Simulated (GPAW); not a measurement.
Crystal: AlCl.

```
Al Cl
1.0
     0.00000    2.84863    2.84863
     2.84863    0.00000    2.84863
     2.84863    2.84863    0.00000
Al Cl
1 1
Direct
  0.50000 0.50000 0.50000
  0.00000 0.00000 0.00000
```

The cell was built by a generator and needn't be a form met in nature.

```yaml
Program: GPAW 26.7.0
Task: relaxation of cell and atoms
Functional: BLYP
Potentials_or_basis: PAW data sets generated in the run's folder for this functional
Cutoff: 600 eV
Basis: pw
k_mesh: 8 × 8 × 8
Occupations: fermi-dirac, width 0.05 eV
Spin: no spin polarisation
```

At the start: pressure 9.2 GPa; volume 23.12 Å³/atom.

Question: How do energy, volume and symmetry change on relaxing?

Answer: Over 5 steps the energy falls by 196.5 meV/atom and the volume is 31.57 Å³/atom (+36.6 %); space group Fm-3m (No. 225, to 0.05 Å).

The path:
| step | energy change (eV) | largest force (eV/Å) | pressure (GPa) | volume (Å³) |
| --- | --- | --- | --- | --- |
| 1 | 0.0000 | 0.0000 | 9.17 | 46.23 |
| 2 | -0.0715 | 0.0000 | 7.98 | 47.56 |
| 3 | -0.3862 | 0.0000 | 0.73 | 60.63 |
| 4 | -0.3925 | 0.0000 | 0.15 | 62.59 |
| 5 | -0.3929 | 0.0000 | 0.01 | 63.14 |

Final structure:
```xyz
2
Lattice="0.0000 3.1605 3.1605 3.1605 0.0000 3.1605 3.1605 3.1605 0.0000" Properties=species:S:1:pos:R:3 pbc="T T T"
Al    3.1605    3.1605    3.1605
Cl    0.0000    0.0000    0.0000
```

Caveat: the real-space grid changes only in steps as the cell moves; the volume moved by over 15 % at a fixed basis, so the end points are rough.

Run time: the BLYP cell relaxation behind this (2 atoms in its input) took 72 s of wall time on one thread of Arm Neoverse V1. The host was shared with other jobs.
